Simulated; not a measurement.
Theory: DFT PBE, scalar-relativistic, plane waves, PAW. All cells share a 420 eV cutoff and Γ-centred k meshes spaced at most about 0.3 Å⁻¹ (2π included). No spin polarisation.

These are static total energies at zero pressure.

Compare these two cells of Si₇Ge, each relaxed at this level.

A.

```yaml
crystal:
  lattice:
    - [7.74628, 0.00000, 0.00000]
    - [-3.87314, 6.70848, 0.00000]
    - [0.00000, 0.00000, 6.40086]
  atoms:
    - { symbol: Si, position: [0.33333, 0.66667, 0.88085] }
    - { symbol: Si, position: [0.66790, 0.83395, 0.00030] }
    - { symbol: Si, position: [0.16605, 0.33210, 0.00030] }
    - { symbol: Si, position: [0.16605, 0.83395, 0.00030] }
    - { symbol: Si, position: [0.83561, 0.67123, 0.87246] }
    - { symbol: Si, position: [0.32877, 0.16439, 0.87246] }
    - { symbol: Si, position: [0.83561, 0.16439, 0.87246] }
    - { symbol: Si, position: [0.67123, 0.83561, 0.37246] }
    - { symbol: Si, position: [0.16439, 0.32877, 0.37246] }
    - { symbol: Si, position: [0.16439, 0.83561, 0.37246] }
    - { symbol: Si, position: [0.66667, 0.33333, 0.38085] }
    - { symbol: Si, position: [0.83395, 0.66790, 0.50030] }
    - { symbol: Si, position: [0.33210, 0.16605, 0.50030] }
    - { symbol: Si, position: [0.83395, 0.16605, 0.50030] }
    - { symbol: Ge, position: [0.66667, 0.33333, 0.00086] }
    - { symbol: Ge, position: [0.33333, 0.66667, 0.50086] }
```

B.

```yaml
crystal:
  lattice:
    - [5.50090, 0.00000, 0.00000]
    - [0.00000, 5.50090, 0.00000]
    - [0.00000, 0.00000, 5.50090]
  atoms:
    - { symbol: Si, position: [0.00000, 0.50000, 0.50000] }
    - { symbol: Si, position: [0.74706, 0.74706, 0.25294] }
    - { symbol: Si, position: [0.50000, 0.00000, 0.50000] }
    - { symbol: Si, position: [0.50000, 0.50000, 0.00000] }
    - { symbol: Si, position: [0.74706, 0.25294, 0.74706] }
    - { symbol: Si, position: [0.25294, 0.74706, 0.74706] }
    - { symbol: Si, position: [0.25294, 0.25294, 0.25294] }
    - { symbol: Ge, position: [0.00000, 0.00000, 0.00000] }
```

Question: Which form is favoured at zero pressure, and by what margin per atom?

Answer: B is lower, by 11 meV/atom. A has Si and Ge ordered on lonsdaleite sites, space group P6_3mc (No. 186), 20.8 Å³/atom and a gap of 0.27 eV on its mesh; B has Si and Ge ordered on diamond sites, space group P-43m (No. 215), 20.8 Å³/atom and a gap of 0.42 eV. In A, Si on a site of symmetry 3m has 3 Si at 2.37 Å and 1 Ge at 2.43 Å; Si on a site of symmetry m has 4 Si at 2.36–2.38 Å; around Ge lie 4 Si at 2.41–2.43 Å; 1 more site not described. In B, around Si on a site of symmetry -42m lie 4 Si at 2.37 Å; around Si on a site of symmetry 3m lie 3 Si at 2.37 Å and 1 Ge at 2.41 Å; Ge has 4 Si at 2.41 Å. Origin: A, invented; B, reached from a Materials Project cell, among other starts.

Kohn–Sham gaps at this level usually fall short of measured ones. Cells relaxed within their symmetry can be saddle points.
